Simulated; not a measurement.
A 15-atom cell of Y₄Lu₂O₉ built on the B-type structure (relaxed group C2/m) at its r2SCAN geometry, run in a plane-wave code at 2 levels of theory. The cell comes from a prototype generator: it can be a known phase or a hypothetical one. No magnetic order is allowed.

The PBE+SOC input:
```yaml
crystal:
  lattice:
    - [6.9357642639, -1.729002045, 0.0162961525]
    - [6.9357642639, 1.729002045, 0.0162961525]
    - [-1.4907735458, 0.0, 8.3945155407]
  atoms:
    - { symbol: "Y", position: [0.6353026105, 0.6353026105, 0.4861651372] }
    - { symbol: "Y", position: [0.3646973895, 0.3646973895, 0.5138348628] }
    - { symbol: "Y", position: [0.0331968217, 0.0331968217, 0.8151321474] }
    - { symbol: Lu, position: [0.6925734716, 0.6925734716, 0.1370543213] }
    - { symbol: Lu, position: [0.3074265284, 0.3074265284, 0.8629456787] }
    - { symbol: "Y", position: [0.9668031783, 0.9668031783, 0.1848678526] }
    - { symbol: O, position: [0.1288413586, 0.1288413586, 0.2805703735] }
    - { symbol: O, position: [0.8240982461, 0.8240982461, 0.0270053652] }
    - { symbol: O, position: [0.7932421894, 0.7932421894, 0.3722907251] }
    - { symbol: O, position: [0.4715397005, 0.4715397005, 0.343617312] }
    - { symbol: O, position: [0.5284602995, 0.5284602995, 0.656382688] }
    - { symbol: O, position: [0.5, 0.5, 0.0] }
    - { symbol: O, position: [0.1759017539, 0.1759017539, 0.9729946348] }
    - { symbol: O, position: [0.2067578106, 0.2067578106, 0.6277092749] }
    - { symbol: O, position: [0.8711586414, 0.8711586414, 0.7194296265] }
kpoints:
  mp_grid: { grid: [8, 8, 4] }
  band_path:
    path:
      - [0.0, 0.0, 0.0]
      - [-0.266012723, 0.266012723, 0.0]
      - [-0.733987277, -0.266012723, 0.0]
      - [-0.5, -0.5, 0.0]
      - [-0.5, -0.5, 0.5]
      - [-0.7384823886, -0.2615176114, 0.5]
      - [-0.2615176114, 0.2615176114, 0.5]
      - [0.0, 0.0, 0.5]
      - [-0.5, 0.0, 0.5]
      - [-0.4, -0.4, 0.0]
    npoints: 1
hamiltonian:
  xc: pbe
scf:
  occupations: { method: fixed }
  n_extra_bands: 14
magnetization:
  noncollinear: true
  spin_orbit: true
output:
  forces: true
  stress: true
  eigenvalues: true
```

Main results, then, where recorded, the levels near the gap in eV from the Fermi energy (columns number the bands from 0), one row a point of the path (Γ, C, C₂, Y₂, M₂, D, D₂, A, L₂, Y₂–Γ (0.20)):
```
Crystal: 15 atoms, lattice volume = 201.417 Å³
Symmetry: 4 space group operations + 4 with time reversal
Magnetic group: BNS 12.59 (UNI 66)
```
```
Basis set: ecut = 420 eV, 3951 PW (Γ), FFT grids on a1−a2, a2, a3
k-points: 78 of 256
SCF 1 converged in 13 iterations: F = -50033.923770 eV  dr2 = 3.35e-8
Free energy (F): -50033.923770 eV
Fermi energy:    10.554832 eV
--- Forces (eV/Å), atoms counted from 1 ---
  atom   1  Y     -0.01374      0.00000      0.02030
  atom   2  Y       0.01374      0.00000    -0.02030
  atom   3  Y     -0.01298      0.00000    -0.01272
  atom   4  Lu    -0.03563      0.00000      0.01931
  atom   5  Lu      0.03563      0.00000    -0.01931
  atom   6  Y       0.01298      0.00000      0.01272
  atom   7  O     -0.01948      0.00000      0.04639
  atom   8  O       0.05357      0.00000      0.05715
  atom   9  O       0.04083      0.00000      0.04158
  atom  10  O     -0.01496      0.00000      0.00685
  atom  11  O       0.01496      0.00000    -0.00685
  atom  12  O       0.00000      0.00000      0.00000
  atom  13  O     -0.05357      0.00000    -0.05715
  atom  14  O     -0.04083      0.00000    -0.04158
  atom  15  O       0.01948      0.00000    -0.04639
--- Stress (GPa, compression-positive) ---
        2.914828       0.000000      -0.149400
        0.000000       2.882888       0.000000
       -0.149400       0.000000       2.946300
  P = ⅓ Tr σ = 2.9147 GPa (29.147 kbar)
```

With PBE+SOC the valence top lies at Γ and the conduction bottom at Y₂, 4.00 eV higher; the smallest vertical gap, at Y₂–Γ (0.20 of the way from Y₂), is 4.13 eV.

PBE0. Against the first input these blocks differ (the band path and keys that only write files left aside):
```yaml
kpoints:
  mp_grid: { grid: [4, 4, 2] }
hamiltonian:
  xc: pbe0
scf:
  occupations: { method: fixed }
  n_extra_bands: 7
```
(magnetization left out)

```
Basis set: ecut = 420 eV, 3951 PW (Γ), FFT grids on a1−a2, a2, a3
k-points: 14 of 32
SCF 1 stopped early in 3 iterations: F = -49996.749045 eV  dr2 = 7.58e-4
Exchange kernel: α = 0.2500, full range, Wigner–Seitz truncation, v(0) = 11418.8654 eV·Å³, q-mesh 4×4×2
SCF 2 stopped early in 8 iterations: F = -50001.053091 eV  dr2 = 9.20e-6
hybrid outer 1: dexx = +1.156e-1 eV, tail = 1.15e-3 eV
SCF 3 converged in 6 iterations: F = -50001.050996 eV  dr2 = 8.33e-9
hybrid outer 2: dexx = +7.941e-6 eV, tail = 5.17e-7 eV, Δε = 5.68e-3 eV, ΔF = 7.74e-3 eV/Å
SCF 4 converged in 2 iterations: F = -50001.050995 eV  dr2 = 2.30e-9
hybrid outer 3: dexx = +7.845e-9 eV, tail = 5.26e-9 eV, Δε = 8.53e-5 eV, ΔF = 1.93e-4 eV/Å
Free energy (F): -50001.050995 eV
Fermi energy:    9.031819 eV
--- Forces (eV/Å), atoms counted from 1 ---
  atom   1  Y       0.02553      0.00000      0.06173
  atom   2  Y     -0.02553      0.00000    -0.06173
  atom   3  Y     -0.03228      0.00000    -0.02006
  atom   4  Lu    -0.02853      0.00000      0.01026
  atom   5  Lu      0.02853      0.00000    -0.01026
  atom   6  Y       0.03228      0.00000      0.02006
  atom   7  O     -0.11916      0.00000      0.05129
  atom   8  O       0.11677      0.00000      0.08752
  atom   9  O       0.04353      0.00000      0.14574
  atom  10  O     -0.00008      0.00000    -0.05248
  atom  11  O       0.00008      0.00000      0.05248
  atom  12  O       0.00000      0.00000      0.00000
  atom  13  O     -0.11677      0.00000    -0.08752
  atom  14  O     -0.04353      0.00000    -0.14574
  atom  15  O       0.11916      0.00000    -0.05129
--- Stress (GPa, compression-positive) ---
       -0.243447       0.000000      -0.279468
        0.000000      -0.302380       0.000000
       -0.279468       0.000000      -0.184738
  P = ⅓ Tr σ = -0.2435 GPa (-2.435 kbar)
```
```tsv
band_71	band_72	band_73	band_74	band_75	band_76
-0.201	-0.071	0.000	6.604	7.085	7.248
-0.428	-0.355	-0.183	7.381	7.645	8.027
-0.428	-0.355	-0.183	7.381	7.645	8.027
-0.449	-0.338	-0.227	6.352	7.360	7.413
-0.411	-0.258	-0.116	6.694	7.083	7.679
-0.577	-0.347	-0.247	7.459	7.721	7.877
-0.577	-0.347	-0.247	7.459	7.721	7.877
-0.460	-0.120	-0.049	7.040	7.222	7.282
-0.527	-0.312	-0.261	7.434	7.767	7.871
-0.419	-0.356	-0.191	6.381	7.346	7.381
```

With PBE0 the valence top lies at Γ and the conduction bottom at Y₂, 6.35 eV higher; the smallest vertical gap, at Y₂–Γ (0.20 of the way from Y₂), is 6.57 eV. The mean stress, -0.2 GPa, is small, and the program warns that its thresholds are loose for a hybrid's stress.

The hybrids run on coarser meshes, which limits their stresses and small splittings of levels.

Totals of different functionals, or with and without spin-orbit coupling, can't be compared.

Only the levels marked +SOC include spin-orbit coupling.

The meshes of the hybrids are coarse, so their gaps aren't converged to the digits shown.

Time and hardware: 5 timed runs behind this (inputs of 15 atoms) needed 75 s to 3.1 min of wall time each (median 1.8 min), on one NVIDIA H100 GPU, with 2 threads of AMD EPYC 7R13 (Zen 3). For example: PBE band structure, 85 s; PBE relaxation, 1.8 min; PBE0 single point, 2.5 min; r2SCAN relaxation, 3.1 min. Each time covers all that its run computed. The hosts were shared, so the times are rough. The program was a development build.
